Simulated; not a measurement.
**A trial form of ScWSe2O2**

All numbers below come from DFT PBE, scalar-relativistic, plane waves, PAW. Cutoff 420 eV, Gaussian smearing, Γ-centred meshes. Cell and atoms relax first on a coarse mesh, the cell is then made exact in the group found at 0.06 to 0.08 Å, and last on a converged mesh; the steps can't lower the symmetry of their start. No spin polarisation.

The guess for ScWSe2O2 was made by a generator: random cell by space group and Wyckoff sites (Fmm2, No. 42). Lengths were set from tabulated atomic sizes, so they are only a guess.

```cif
data_structure
_symmetry_space_group_name_H-M 'Fmm2'
_symmetry_Int_Tables_number 42
_cell_length_a 7.6959
_cell_length_b 8.8451
_cell_length_c 6.5889
_cell_angle_alpha 90.000
_cell_angle_beta 90.000
_cell_angle_gamma 90.000
_cell_volume 448.51
loop_
_atom_site_label
_atom_site_type_symbol
_atom_site_symmetry_multiplicity
_atom_site_Wyckoff_symbol
_atom_site_fract_x
_atom_site_fract_y
_atom_site_fract_z
_atom_site_occupancy
Sc1 Sc 4 a 0.00000 0.00000 0.88227 1
W1 W 4 a 0.00000 0.00000 0.40267 1
Se1 Se 8 c 0.00000 0.31016 0.35416 1
O1 O 8 d 0.16838 0.00000 0.58416 1
```

Formation energies are uncorrected and refer to the elements' standard structures at the same level (O₂ as a molecule).

Question: Which structure results?

Answer: The symmetry stays Fmm2 (No. 42). The volume per atom grows by 6.8 %, from 18.7 to 20.0 Å³. The shortest distance goes from 1.69 Å (Sc–Se) to 1.81 Å (W–O). The end is written in a standard setting, so origin, axes and order of atoms can differ from the start's. Conventional cell: a = 7.337 Å, b = 7.622 Å, c = 8.563 Å. Sc is surrounded by 2 O at 2.05 Å, 2 Se at 2.72 Å, 2 Se at 3.02 Å and 1 W at 3.30 Å; around W lie 2 O at 1.81 Å, 2 Se at 2.38 Å and 1 Sc at 3.30 Å; Se has 1 W at 2.38 Å, 1 Sc at 2.72 Å and 1 Sc at 3.02 Å; around O lie 1 W at 1.81 Å and 1 Sc at 2.05 Å.

```
Sc W Se O
1.0
     0.00000    3.81108    4.28130
     3.66832    0.00000    4.28130
     3.66832    3.81108    0.00000
Sc W Se O
1 1 2 2
Direct
  0.93808 0.93808 0.06192
  0.55214 0.55214 0.44786
  0.46102 0.96843 0.03157
  0.96843 0.46102 0.53898
  0.23729 0.68145 0.76271
  0.68145 0.23729 0.31855
```

Question: Give its energy and gap.

Answer: The formation energy is −1.56 eV/atom and the gap on the 8×8×8 mesh of the 6-atom cell is 0 eV (a metal).

Whether it is stable depends on the other phases of the system, which aren't compared here.

The last run used Gaussian smearing of 0.10 eV. These runs have no spin–orbit coupling, which can matter for W. An odd number of electrons in the primitive cell allows no gap without spin; a larger cell or a magnetic state could open one. The cell is a metal run without spin; a magnetic state may lie lower. The reference form of Se is held partly by dispersion forces, which this level lacks. Symmetry constrained the relaxation, so the result can be a saddle point.

Cost: 4 of the runs behind this (inputs of 6 atoms; 1 unconverged or failed) lasted 17 s to 2.4 min of wall time each, on one thread of AMD EPYC 9R14 (Zen 4). Among them: PBE single point, 17 s; PBE cell relaxation (2 runs), 51 s to 2.4 min each. Launch command: `dft run input.yaml --threads 1 --pin off --max-ram 2560MiB --backend cpu --events-out ev --progress --plain --runs-dir out`. This isn't a like-for-like benchmark. The hosts were shared, so the times are rough. The program was a development build.
